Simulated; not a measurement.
# CaBrCl: stable or not

The cell was found from a structure generator's guess, not taken from experiment.

Theory: DFT PBE, scalar-relativistic, plane waves, PAW. Cutoff 420 eV, Γ-centred 6×6×1 mesh (3-atom cell), Gaussian smearing of 0.02 eV, no spin polarisation.

Only a and b repeat, and vacuum parts the sheet from its images along c.

```
Ca Br Cl
1.0
     4.20494    0.00000    0.00000
    -2.10247    3.64158    0.00000
     0.00000    0.00000   29.26680
Ca Br Cl
1 1 1
Direct
  0.00000 0.00000 0.29450
  0.33333 0.66667 0.23963
  0.66667 0.33333 0.34085
```

The zero of energy is the elements' standard structures at the same level (Cl₂ as a molecule); no fitted shifts are applied. The references include crystalline Br.

Problem. These tests were run: energy against the elements; phonons on a 3×3×1 q mesh. What do they show?

Solution.

```tsv
test	result
energy against the elements	−2.250 eV/atom
phonons on a 3×3×1 q mesh	no imaginary mode on the mesh
```

It fails none of these tests. Other phases of the system weren't compared here, so this isn't yet thermodynamic stability.

The reference form of Br is held partly by dispersion forces, which this level lacks. The run for the phonons used a 6×6×1 k mesh.

Wall-clock times, where recorded: PBE single point (3 atoms), 4.2 s; PBE cell relaxation (2 runs, 3 atoms), 30 s each; PBE phonon run, 5.3 min. They ran on one thread of Arm Neoverse V2. Each time covers all that its run computed. The hosts were shared, and the program was a development build.
